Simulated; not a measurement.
## What a trial cell of LuAl3N4 relaxes into

Theory: DFT PBE, scalar-relativistic, plane waves, PAW. Cutoff 420 eV, Gaussian smearing, Γ-centred meshes. Cell and atoms relax first on a coarse mesh, the cell is then made exact in the group found at 0.06 to 0.08 Å, and last on a converged mesh; the steps can't lower the symmetry of their start. No spin polarisation.

The guess for LuAl3N4 was proposed by analogy with related compounds (P3m1, No. 156). Its size is a guess.

```
Lu Al N
1.0
     3.35000    0.00000    0.00000
    -1.67500    2.90119    0.00000
     0.00000    0.00000   10.40000
Lu Al N
1 3 4
Direct
  0.00000 0.00000 0.86100
  0.33333 0.66667 0.66800
  0.33333 0.66667 0.18750
  0.66667 0.33333 0.42800
  0.33333 0.66667 0.48100
  0.33333 0.66667 0.00000
  0.66667 0.33333 0.24000
  0.66667 0.33333 0.72100
```

Energies over the elements count from the elements' standard structures at the same level (N₂ as a molecule), with no fitted energy shifts.

Problem. Which structure results?

Solution. The symmetry stays P3m1 (No. 156). The volume per atom shrinks by 7.6 %, from 12.6 to 11.7 Å³. The shortest distance goes from 1.94 Å (Al–N) to 1.87 Å (Al–N). Conventional cell: a = 3.204 Å, c = 10.502 Å. Lu has 3 N at 2.11 Å, 3 N at 2.65 Å, 3 Al at 3.19 Å and 6 Lu at 3.20 Å; around Al on its first site lie 4 N at 1.87–1.98 Å, 9 Al at 3.11–3.20 Å and 3 Lu at 3.19 Å; Al on its second site has 4 N at 1.87–1.95 Å; Al on its third site has 4 N at 1.88–1.95 Å; N on its first site is surrounded by 4 Al at 1.87–1.95 Å; 3 more sites not described.

```
Lu Al N
1.0
     3.20412    0.00000    0.00000
    -1.60206    2.77485    0.00000
     0.00000    0.00000   10.50181
Lu Al N
1 3 4
Direct
  0.00000 0.00000 0.90244
  0.33333 0.66667 0.65448
  0.33333 0.66667 0.17802
  0.66667 0.33333 0.41657
  0.33333 0.66667 0.47599
  0.33333 0.66667 0.99996
  0.66667 0.33333 0.23779
  0.66667 0.33333 0.72123
```

Problem. Give its energy and gap.

Solution. The energy over the elements is −1.302 eV/atom and the gap on the 12×12×2 mesh of the 8-atom cell is 2.87 eV.

The last run used Gaussian smearing of 0.02 eV. Kohn–Sham gaps at this level usually fall short of measured ones. A later test with randomly moved atoms came back to the same energy, though modes that don't fit the test's cell weren't probed. Another cell of the same search, in Pmn2_1, lies 51 meV/atom lower, so this cell isn't the stable form at this level.

Time and hardware: 3 of the runs behind this (PBE cell relaxation; inputs of 8 to 16 atoms) took 52 s to 10 min of wall time each, on one thread of Intel Xeon at 2.5 GHz (Skylake/Cascade Lake). Launch command: `dft run input.yaml --threads 1 --pin off --max-ram 2560MiB --backend cpu --events-out ev --progress --plain --runs-dir out`. The hosts were shared with other jobs. The program was a development build.
